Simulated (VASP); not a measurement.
# 2H-MoTe2 under arsenene, AA: relaxation and electronic structure, part 2 of 4

How does 2H-MoTe2 under arsenene, AA behave as a surface?

VASP 6.6.1; PBE with D3(BJ), no spin polarisation; plane waves and PAW (Te, Mo, As).

So far. Step 2 (Surface relaxation): The run ended after 29 ionic steps, 0.159 eV below its first step, once forces and stress met EDIFFG = -0.02.

### Step 3. Vacuum level and density of states

A static run writes the electrostatic potential without exchange and correlation (LVHAR), which is flat in the vacuum and gives the level to count from. The dipole correction cancels the field that unlike faces would set up across the vacuum.

File INCAR:

```
SYSTEM = Te2MoAs2
PREC = Normal
ENCUT = 300
EDIFF = 1E-06
NELM = 120
ISMEAR = -1
SIGMA = 0.05
LREAL = .FALSE.
ALGO = Fast
GGA = PE
IVDW = 12
NBANDS = 29
LORBIT = 11
LWAVE = .FALSE.
LCHARG = .TRUE.
IDIPOL = 3
LDIPOL = .TRUE.
DIPOL = 0.5 0.5 0.501
LVHAR = .TRUE.
LVACPOTAV = .TRUE.
LELF = .TRUE.
NEDOS = 1500
```

File POSCAR:

```
Te2MoAs2
1.0
    3.5345989697      0.0000000000      0.0000000000
   -1.7672994848      3.0610524999      0.0000000000
    0.0000000000      0.0000000000     26.3241026306
Te Mo As
2 1 2
Direct
    0.3333333333      0.6666666667      0.3476275504
    0.3333333333      0.6666666667      0.4844550462
    0.0000000000      0.0000000000      0.4160794416
    0.6666666667      0.3333333333      0.6009175159
    0.3333333333      0.6666666667      0.6546851564
```

File KPOINTS:

```
Automatic mesh
0
Gamma
12 12 1
0 0 0
```

Potentials, in the order of the species: Te, Mo and As (PBE family, release 64).

Run with:

```
mpirun -np 2 vasp_std
```

What it wrote:

```text
[banner, memory and clock lines left out]
running    2 mpi-ranks, on    1 nodes
 distrk:  each k-point on    2 cores,    1 groups
 distr:  one band on    1 cores,    2 groups

 POSCAR found type information on POSCAR TeMoAs
 POSCAR found :  3 types and       5 ions
 LDA part: xc-table for (Slater+PW92), standard interpolation
|                                                                             |
|           W    W    AA    RRRRR   N    N  II  N    N   GGGG   !!!           |
|           W    W   A  A   R    R  NN   N  II  NN   N  G    G  !!!           |
|           W    W  A    A  R    R  N N  N  II  N N  N  G       !!!           |
|           W WW W  AAAAAA  RRRRR   N  N N  II  N  N N  G  GGG   !            |
|           WW  WW  A    A  R   R   N   NN  II  N   NN  G    G                |
|           W    W  A    A  R    R  N    N  II  N    N   GGGG   !!!           |
|                                                                             |
|     The number of bands has been changed from the values supplied in        |
|     The orbitals not found in the WAVECAR file will be initialized with     |
|     random numbers, which is usually adequate. For correlated               |
|     calculations, however, you should redo the groundstate calculation.     |
|     I found NBANDS = 29. Now, NBANDS = 30.                                  |
|                                                                             |

 POSCAR, INCAR and KPOINTS ok, starting setup
 FFT: planning ... GRIDC
 FFT: planning ... GRID_SOFT
 FFT: planning ... GRID
 WAVECAR not read
 entering main loop
       N       E                     dE             d eps       ncg     rms          rms(c)
DAV:   1     0.114025605872E+03    0.11403E+03   -0.68881E+03  1140   0.456E+02
DAV:   2    -0.166602831390E+02   -0.13069E+03   -0.12254E+03  1548   0.115E+02
DAV:   3    -0.277130533561E+02   -0.11053E+02   -0.10895E+02  1440   0.356E+01
DAV:   4    -0.280238481304E+02   -0.31079E+00   -0.31061E+00  1550   0.671E+00
DAV:   5    -0.280277145501E+02   -0.38664E-02   -0.38663E-02  1512   0.766E-01    0.165E+01
RMM:   6    -0.275708896242E+02    0.45682E+00   -0.13009E+00  1224   0.347E+00    0.733E+00
RMM:   7    -0.275969885502E+02   -0.26099E-01   -0.64216E-01  1438   0.233E+00    0.529E+00
RMM:   8    -0.272814393390E+02    0.31555E+00   -0.41626E-01  1281   0.215E+00    0.634E-01
RMM:   9    -0.272797234050E+02    0.17159E-02   -0.31298E-02  1413   0.773E-01    0.306E-01
RMM:  10    -0.272791133100E+02    0.61010E-03   -0.41299E-03  1470   0.262E-01    0.218E-01
RMM:  11    -0.272789672166E+02    0.14609E-03   -0.94739E-04  1497   0.125E-01    0.874E-02
RMM:  12    -0.272789219447E+02    0.45272E-04   -0.33074E-04  1507   0.657E-02    0.273E-02
RMM:  13    -0.272789336861E+02   -0.11741E-04   -0.73820E-05  1535   0.337E-02    0.130E-02
RMM:  14    -0.272789989477E+02   -0.65262E-04   -0.39062E-05  1462   0.199E-02    0.132E-02
RMM:  15    -0.272790530114E+02   -0.54064E-04   -0.99770E-06  1451   0.106E-02    0.384E-03
RMM:  16    -0.272791146311E+02   -0.61620E-04   -0.94573E-06  1418   0.784E-03    0.356E-03
RMM:  17    -0.272791393088E+02   -0.24678E-04   -0.15764E-06  1288   0.409E-03    0.128E-03
RMM:  18    -0.272791608739E+02   -0.21565E-04   -0.11892E-06  1267   0.307E-03    0.180E-03
RMM:  19    -0.272791674330E+02   -0.65592E-05   -0.25602E-07  1165   0.159E-03    0.687E-04
RMM:  20    -0.272791713227E+02   -0.38897E-05   -0.28303E-07  1157   0.130E-03    0.639E-04
RMM:  21    -0.272791745603E+02   -0.32376E-05   -0.59922E-08   950   0.920E-04    0.408E-04
RMM:  22    -0.272791762689E+02   -0.17086E-05   -0.22211E-08   894   0.732E-04    0.310E-04
RMM:  23    -0.272791769461E+02   -0.67726E-06   -0.87660E-09   802   0.653E-04
|                                                                             |
|           W    W    AA    RRRRR   N    N  II  N    N   GGGG   !!!           |
|           W    W   A  A   R    R  NN   N  II  NN   N  G    G  !!!           |
|           W    W  A    A  R    R  N N  N  II  N N  N  G       !!!           |
|           W WW W  AAAAAA  RRRRR   N  N N  II  N  N N  G  GGG   !            |
|           WW  WW  A    A  R   R   N   NN  II  N   NN  G    G                |
|           W    W  A    A  R    R  N    N  II  N    N   GGGG   !!!           |
|                                                                             |
|     Did not find any points to average over, which means that no vacuum     |
|     field-free region was found. Please increase the size of  your cell     |
|     in the dimension of the dipole correction to obtain accurate            |
|     workfunction values.                                                    |
|                                                                             |

   1 F= -.29258348E+02 E0= -.29258339E+02  d E =-.177621E-04
```

Elapsed: 53 s, on 2 MPI ranks of AMD EPYC 7R43, shared host; peak memory 0.31 GiB; 1.7 min of CPU time.

OUTCAR, selected parts (step 3):

```text
  LATTYP: Found a hexagonal cell.
 ALAT       =     3.5345989697
 C/A-ratio  =     7.4475500209

The static configuration has the point symmetry C_3v.

 Found     19 irreducible k-points:

   k-points           NKPTS =     19   k-points in BZ     NKDIM =     19   number of bands    NBANDS=     30

   dimension x,y,z NGX =    16 NGY =   16 NGZ =  112
   dimension x,y,z NGXF=    32 NGYF=   32 NGZF=  224

   ENCUT  =  300.0 eV  22.05 Ry    4.70 a.u.   4.99  4.99 37.18*2*pi/ulx,y,z

   NELECT =      28.0000    total number of electrons

 dipolmoment           0.000000      0.000000      0.001383 electrons x Angstroem

 E-fermi :   0.2616

 k-point     1 :       0.0000    0.0000    0.0000
  band No.  band energies     occupation
    ...
     10      -1.2451      2.00000
     11      -1.1980      2.00000
     12      -0.5859      2.00000
     13      -0.5859      2.00000
     14      -0.2562      1.99994
     15       1.8501      0.00000
     16       2.7284      0.00000
     17       2.7284      0.00000
     18       2.9057      0.00000
     19       2.9057      0.00000
    ...

 k-point     2 :       0.0833   -0.0000    0.0000
  band No.  band energies     occupation
    ...
     10      -1.4387      2.00000
     11      -1.3730      2.00000
     12      -1.0186      2.00000
     13      -0.8103      2.00000
     14      -0.1719      1.99966
     15       2.1314      0.00000
     16       2.4023      0.00000
     17       2.5965      0.00000
     18       2.7633      0.00000
     19       2.8570      0.00000
    ...

 Edisp (eV)   -1.97917

  Total      -0.10939    -0.10939    -0.14694    -0.00000     0.00000    -0.00000
  in kB      -0.61533    -0.61533    -0.82658    -0.00000     0.00000    -0.00000
  external pressure =       -0.69 kB  Pullay stress =        0.00 kB

  energy-cutoff  :      300.00
  volume of cell :      284.82
      direct lattice vectors                 reciprocal lattice vectors
     3.534598970  0.000000000  0.000000000     0.282917527  0.163342510  0.000000000
    -1.767299485  3.061052500  0.000000000     0.000000000  0.326685021  0.000000000
     0.000000000  0.000000000 26.324102631     0.000000000  0.000000000  0.037988000

 POSITION                                       TOTAL-FORCE (eV/Angst)
 -----------------------------------------------------------------------------------
     -0.00000      2.04070      9.15098        -0.000000     -0.000000      0.010834
     -0.00000      2.04070     12.75284        -0.000000      0.000000     -0.008524
      0.00000      0.00000     10.95292        -0.000000     -0.000000      0.003821
      1.76730      1.02035     15.81861         0.000000     -0.000000     -0.015422
     -0.00000      2.04070     17.23400         0.000000     -0.000000      0.009291
 -----------------------------------------------------------------------------------
    total drift:                                0.000004     -0.000001     -0.000776

  FREE ENERGIE OF THE ION-ELECTRON SYSTEM (eV)
  ---------------------------------------------------
  free  energy   TOTEN  =       -29.2583477907 eV

  energy  without entropy=      -29.2583300286  energy(sigma->0) =      -29.25833891

 vacuum level on the upper side and lower side of the slab         4.561         4.538

 total charge
# of ion       s       p       d       tot
------------------------------------------
    1        1.385   1.976   0.060   3.420
    2        1.388   1.973   0.063   3.424
    3        0.358   0.435   4.407   5.201
    4        1.299   1.380   0.048   2.727
    5        1.296   1.384   0.045   2.725
--------------------------------------------------
tot          5.726   7.149   4.623  17.498

[... 1 part as in an earlier step ...]

[... 7 further parts left out ...]
```

This step gave:

| Property | Result |
| --- | --- |
| electronic cycles | 23 |
| free energy (TOTEN) | -29.26 eV |
| Fermi energy | 0.2616 eV |
| dipole moment | 0, 0, 0.001383 e·Å |
| vacuum levels | 4.561, 4.538 eV |
| ionisation potentials of the upper and lower face | 4.733, 4.710 eV |
| electron affinities of the upper and lower face | 3.865, 3.842 eV |

The density of states has structure finer than the step of the table below, so its rows give means over 1 eV, whole bins alone (the curve runs from -12.0 to 8.87 eV). Peaks (eV: height): total -1.5: 6.98, 1.5: 6.67, 7.0: 8.34, 7.8: 7.53; Te s -11.7: 1.16, -10.9: 2.29; Te p -4.7: 1.43, -3.5: 1.19, -2.8: 1.06, -1.5: 1.44; Te d 7.0: 0.568, 7.4: 0.354, 7.8: 0.674, 8.4: 0.508; Mo d -1.5: 1.99, -0.8: 1.78, 1.2: 2.96, 1.5: 3.59.

Density of states against energy, zero at the valence-band top; means over each step; values in states/eV/cell:

```tsv
energy (eV)	total	Te s	Te p	Te d	Mo d	As s	As p
-11	2.71	1.59	0.0215	0.00136	0.0928	0.165	0.0158
-10	0.922	0.294	0.00188	1.4e-4	0.0318	0.285	0.0364
-9	0.687	0.00122	4.1e-4	0	2.0e-4	0.419	0.0410
-8	0.802	0.00389	0.00417	4.3e-5	7.3e-4	0.479	0.0326
-7	0	0	0	0	0	0	0
-6	0.123	8.5e-4	0.0373	2.9e-4	0.00889	0	0.00118
-5	3.00	0.0284	0.693	0.0112	0.327	0.0328	0.274
-4	2.86	0.0441	0.521	0.0116	0.318	0.0569	0.447
-3	4.13	0.0688	0.879	0.0275	0.800	0.0419	0.499
-2	4.74	0.0377	0.852	0.0306	1.06	0.0767	0.786
-1	4.09	0.0255	0.742	0.0355	1.34	0.0410	0.456
0	1.05	0.00926	0.184	0.00452	0.410	0.0120	0.0999
1	2.43	0.0143	0.167	0.0228	1.25	0.0359	0.184
2	4.69	0.0640	0.523	0.0750	1.73	0.0736	0.511
3	3.87	0.0470	0.653	0.0554	0.867	0.0505	0.636
4	3.45	0.0211	0.210	0.0621	0.333	0.0840	0.946
5	2.02	0.00790	0.0570	0.0829	0.0788	0.00852	0.105
6	3.40	0.0359	0.0879	0.164	0.0886	0.00642	0.0947
7	5.14	0.0787	0.153	0.349	0.156	0.0169	0.146
8	5.74	0.0630	0.212	0.443	0.172	0.0198	0.138
```

The planar average of the electrostatic potential oscillates, so the rows of the table below give means over windows of 1 Å about each position, cut where the curve ends. Its maxima inside the range that stand out by 2 % of the span (Å: eV): 10.2: -4.19, 11.8: -4.28, 14.3: 2.82, 16.6: -8.02. Its minima: 9.2: -18.9, 10.9: -6.50, 12.7: -18.8, 16.1: -9.47, 16.9: -9.44.

Zero at the Fermi level. The planar average of the electrostatic potential by height; means over each step:

```tsv
height (Å)	planar average of the electrostatic potential (eV)
0	4.28
1	4.28
2	4.28
3	4.28
4	4.28
5	4.28
6	4.26
7	4.05
8	0.456
9	-15.6
10	-7.48
11	-5.94
12	-8.62
13	-14.7
14	1.07
15	-1.45
16	-8.84
17	-8.83
18	-1.87
19	3.83
20	4.27
21	4.30
22	4.30
23	4.30
24	4.30
25	4.30
26	4.30
```

Density of states in the PAW spheres, an atom over height of the layer and energy from the Fermi level.

Ten even steps from '_' (0.00 states/eV) to '@' (1.80 states/eV), each cell a mean:
```
__::______
__________
__________
..**..____
::%%..____
::**......
--@@--::::
::++::::::
::++..::::
::++::....
::==::....
--==::....
..::......
..........
--==--::..
..::::____
__________
__________
__________
__________
__________
__________
```
Columns: height of the layer (Å) from 9.2 to 17.2 (not evenly spaced); rows upwards: energy from the Fermi level (eV) from -7.9 to 0.5.

Electrostatic potential energy in the ca plane at fractional y = 0.667, with atoms of Te and As within 0.2 Å of it. With pseudopotentials it is smooth inside the atoms' cores, unlike the true potential.

Ten even steps from '0' (-81 eV) to '9' (5 eV), each cell a mean:
```
99999999999999999999999888899999999999899999
99999999999999999999999888899999999998889999
99999999999999999999999988999999999999999999
99999999999999999975578999987557999999998778
99999999999999999730027999972003799999986444
99999999999999999600005999950001699999984574
99999999999999999610016999961001699999985454
99999999999999999852258999985225899999997556
99999999999999999988889999998888999999999889
```
Columns run along c (16.0 Å, from fractional 0.08 to 0.69 of the cell; values clipped at the 3rd and 97th percentile), rows up along a (3.5 Å). Atoms in or near the plane, at fractional coordinates: Te at (0.35, 0.33), Te at (0.48, 0.33), As at (0.65, 0.33).

ELF in the ca plane at fractional y = 0.667, with atoms of Te and As within 0.2 Å of it. It is the smooth field of the valence electrons, not physical close to the nuclei.

Values, 5 rows by 16 columns, each cell a mean:
```
0.00 0.00 0.00 0.05 0.00 0.04 0.18 0.35 0.20 0.16 0.32 0.25 0.14 0.68 0.59 0.28
0.00 0.00 0.00 0.00 0.02 0.24 0.58 0.66 0.39 0.25 0.61 0.61 0.21 0.50 0.62 0.59
0.00 0.00 0.00 0.01 0.19 0.69 0.91 0.73 0.59 0.39 0.72 0.85 0.49 0.15 0.57 0.76
0.00 0.00 0.00 0.00 0.24 0.75 0.91 0.66 0.58 0.38 0.66 0.82 0.56 0.10 0.53 0.70
0.00 0.00 0.00 0.05 0.06 0.43 0.79 0.78 0.51 0.32 0.73 0.79 0.30 0.35 0.62 0.74
```
Columns run along c (16.0 Å, from fractional 0.08 to 0.69 of the cell), rows up along a (3.5 Å). Atoms in or near the plane, at fractional coordinates: Te at (0.35, 0.33), Te at (0.48, 0.33), As at (0.65, 0.33).

Valence density in the ca plane at fractional y = 0.667, with atoms of Te and As within 0.2 Å of it. It is the smooth field of the valence electrons, not physical close to the nuclei.

Ten even steps from '0' (-0.26 e/Å³) to '9' (0.58 e/Å³), each cell a mean:
```
33333333333333333345555566555554433456666544
33333333333333333344555566555544333456765544
33333333333333333456666666666665433445666654
33333333333333334688887655678888643344568887
33333333333333335896688655688669854334579889
33333333333333346970068655685017964334578417
33333333333333346983278655687238954334579649
33333333333333335798898655689889754344578999
33333333333333334567776655667776543445667776
```
Columns run along c (16.0 Å, from fractional 0.08 to 0.69 of the cell), rows up along a (3.5 Å). Atoms in or near the plane, at fractional coordinates: Te at (0.35, 0.33), Te at (0.48, 0.33), As at (0.65, 0.33).

The density of states holds every band computed, so its fall toward the upper end of the range is no gap.

The map of layer states is cut here 0.5 eV above the Fermi level, so it leaves out the states above that.

The vacuum level lies 4.73 eV above the highest filled level at the upper face; both faces agree, as the slab has next to no dipole.

The program found no field-free point at its default tolerance, but its printed level agrees with the flat part of the planar average.

[end of part 2 of 4]

[Lines on the potential files, build, host, timing and source positions are cut from VASP's logs without a mark.]

[Logs are printed without paths, hosts, clocks, repeated set-up lines and the standing remarks that a program may print on its own settings, such as how far it seeks lower states.]

[Hosts, paths, dates, database ids (printed as entryN), source tags and the programs' standing remarks are cut or masked in the printed files.]

[In band tables of VASP the shares of atoms and orbitals are scaled to a sum of 1 inside the atoms' spheres.]

[Runs that stopped without an error message from VASP are left out.]
